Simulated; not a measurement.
# Which element took the place of Si in LaSi?

```xyz
8
Lattice="4.4272 0.0000 0.0000 2.2136 -6.6840 0.0000 0.0000 0.0000 -6.5500" Properties=species:S:1:pos:R:3 pbc="T T T"
Si    2.2136   -1.3093   -2.9101
Si    4.4272   -5.3748   -6.1851
Si    4.4272   -5.3748   -3.6400
Si    2.2136   -1.3093   -0.3650
La    2.2136   -6.0388   -1.6375
La    4.4272   -0.6453   -4.9125
La    2.2136   -3.6675   -4.9125
La    4.4272   -3.0165   -1.6375
```

All energies were calculated with an electronic-structure code (PBE; 420 eV; 8×8×5 Γ-centred mesh; fermi-dirac occupations of width 0.100 eV). Spin: none. Single points at fixed atoms.

Every Si was replaced by another element on the same fractional sites, and the cell was resized from 24.23 to 26.59 Å³ an atom (8×8×5 Γ-centred mesh, fermi-dirac occupations of width 0.100 eV).

The runs give:

```csv
quantity,LaSi,the new compound
pressure (GPa),4.7,3.3
formation energy (eV/atom),-0.714,-0.570
```

Mean Bader charges in e: the swapped site -1.12 → -1.06; La +1.12 → +1.06.

Question: Which of these is the best guess for the element put in?
A. Ga
B. Se
C. As
D. B

Answer: A. The compound is LaGa. Its Ga site carries -1.06 e; Ga has 3 outer electrons, a Pauling electronegativity of 1.81 and a covalent radius of 1.22 Å, against 4, 1.90 and 1.11 Å for Si. B has 3, 2.04 and 0.84 Å; Se has 6, 2.55 and 1.20 Å; As has 5, 2.18 and 1.19 Å. Charge, size and the count of electrons narrow the choice, and this is the element that was used.

Origins: LaSi, a known structure type with other elements put in, at an estimated volume; LaGa, a known structure type with other elements put in, at an estimated volume. An invented cell need not be a known compound.

Caveats: atoms and cells are not relaxed; pressure is positive in compression; a dash marks a value that doesn't apply or isn't given.

Time and hardware: of two timed runs behind this (inputs of 8 atoms), the shorter needed 87 s of wall time and the longer 2.9 min, on one thread (processor not recorded). The program was a development build.
